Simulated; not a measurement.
# Ba3MgNb2O9: Electric field gradients

The cell is a structure deposited in the COD, ions relaxed with PBE at fixed cell.

Space group P-3m1 (No. 164); a = 5.7754, c = 7.0876 Å, γ = 120.00°.

| site | Wyckoff | site symmetry | x | y | z |
| --- | --- | --- | --- | --- | --- |
| Ba1 | 2d | 3m. | 0.3333 | 0.6667 | 0.6666 |
| Ba3 | 1a | -3m. | 0.0000 | 0.0000 | 0.0000 |
| Mg | 1b | -3m. | 0.0000 | 0.0000 | 0.5000 |
| Nb | 2d | 3m. | 0.3333 | 0.6667 | 0.1790 |
| O7 | 3e | .2/m. | 0.5000 | 0.0000 | 0.0000 |
| O10 | 6i | .m. | 0.1712 | 0.3423 | 0.3261 |

One atom of each set is listed.

Level of theory: DFT, r2SCAN, plane waves and PAW, scalar-relativistic, 500 eV cutoff, Γ-centred 5×5×3 k-points, Fermi–Dirac smearing 0.02 eV.

C_Q = eQV_zz/h, which is 24.18 MHz for Q = 1 b and V_zz = 10²¹ V/m²; η = (V_xx − V_yy)/V_zz.

Ba-135: I = 3/2, Q = 153.0 mb; Mg-25: I = 5/2, Q = 199.4 mb; 93Nb: I = 9/2, Q = -320.0 mb; 17O: I = 5/2, Q = -25.58 mb. Quadrupole moments are those of Pyykkö's year-2017 table.

| site | atoms | first shell | V_zz (10²¹ V/m²) | η | C_Q (MHz) |
| --- | --- | --- | --- | --- | --- |
| Ba1 | 2 | 12 O at 2.89–2.91 Å | 0.35 | 0.00 | 1.29 |
| Ba3 | 1 | 12 O at 2.88–2.89 Å | -0.31 | 0.00 | -1.14 |
| Mg | 1 | 6 O at 2.11 Å | -0.11 | 0.00 | -0.541 |
| Nb | 2 | 6 O at 1.93–2.09 Å | 0.92 | 0.00 | -7.13 |
| O7 | 3 | 2 Nb at 2.09 Å, angle 180°; also 4 Ba at 2.89 Å | 1.85 | 0.03 | -1.14 |
| O10 | 6 | 1 Nb at 1.93 Å, 1 Mg at 2.11 Å, angle 177°; also 4 Ba at 2.88–2.91 Å | 0.47 | 0.92 | -0.289 |

An axis of threefold or higher order runs through Ba1, Ba3, Mg and Nb, so V_zz lies along it and η is zero.

Without spin–orbit coupling (the program notes it for Ba and Nb) the gradients can shift by some per cent, and by up to a factor of two, as the program warns.

Run time: the run behind this (15 atoms in its input) needed 22 s of wall time on one thread of Intel Xeon 6975P-C (Granite Rapids). The command was `dft run input.yaml --threads 1 --pin off --max-ram 2560MiB --backend cpu --events-out ev --progress --plain --runs-dir out`. The host was shared, and the program was a development build.
